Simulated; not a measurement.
**TlI: a single-point run**

Aim: a sound single-point run of TlI. The structure is shown as the input types it. The cell is built on a prototype (NiAs type) and needn't be the phase found in nature.

Method: density functional or hybrid calculation with the settings of its input, plane waves (as first typed).

2 further runs of the same task are left out: 2 that didn't finish.

### Step 1. The starting structure

Symmetry: P6_3/mmc, No. 194, hexagonal system. The conventional cell has a = 4.865 Å, b = 4.865 Å, c = 8.553 Å, α = 90.00°, β = 90.00°, γ = 120.00°. Tl (site symmetry -3m) is surrounded by 6 I at 3.53 Å. Around I (site symmetry -6m2) lie 6 Tl at 3.53 Å.

Coordinates:

```
CELL_PARAMETERS angstrom
4.86490 0.00000 0.00000
-2.43245 4.21313 0.00000
0.00000 0.00000 8.55262
ATOMIC_POSITIONS crystal
Tl 0.00000 0.00000 0.00000
Tl 0.00000 0.00000 0.50000
I 0.33333 0.66667 0.25000
I 0.66667 0.33333 0.75000
```

### Step 2. Running it

The input, input.yaml:

```yaml
crystal:
  lattice:
    - [4.8648988383, 0.0, 0.0]
    - [-2.4324494192, 4.2131259808, 0.0]
    - [0.0, 0.0, 8.5526180045]
  atoms:
    - { symbol: Tl, position: [0.0, 0.0, 0.0] }
    - { symbol: Tl, position: [0.0, 0.0, 0.5] }
    - { symbol: I, position: [0.3333333333, 0.6666666667, 0.25] }
    - { symbol: I, position: [0.6666666667, 0.3333333333, 0.75] }
kpoints:
  mp_grid: { grid: [6, 6, 2] }
hamiltonian:
  xc: pbe
scf:
  occupations: { method: fixed }
  n_extra_bands: 5
  max_iter: 59
output:
  forces: true
  stress: true
  eigenvalues: true
basis:
  ecutwfc: 120
```

The run is started by

```sh
$ dft run input.yaml --threads 4 --pin off --max-ram 3686MiB --backend cpu --events-out ev --progress --plain --runs-dir out
```

What happens when this is run?

The program finished normally, with warnings (cutoff below recommended). Its log warns: «basis.ecutwfc = 120 eV is below the records' recommended 420 eV ...»

The suspect setting: basis.ecutwfc is 120. The basis cutoff is far too low: the plane waves can't represent the orbitals near the cores. The potentials' recommended cutoff is 420 eV.

The test: delete basis.ecutwfc (the default then holds).

Cost: of two timed runs behind this (inputs of 4 atoms), the shorter took 0.45 s of wall time and the longer 1.6 s, on 4 threads (processor not recorded). Among them: PBE single point, 1.6 s. The program was a development build.
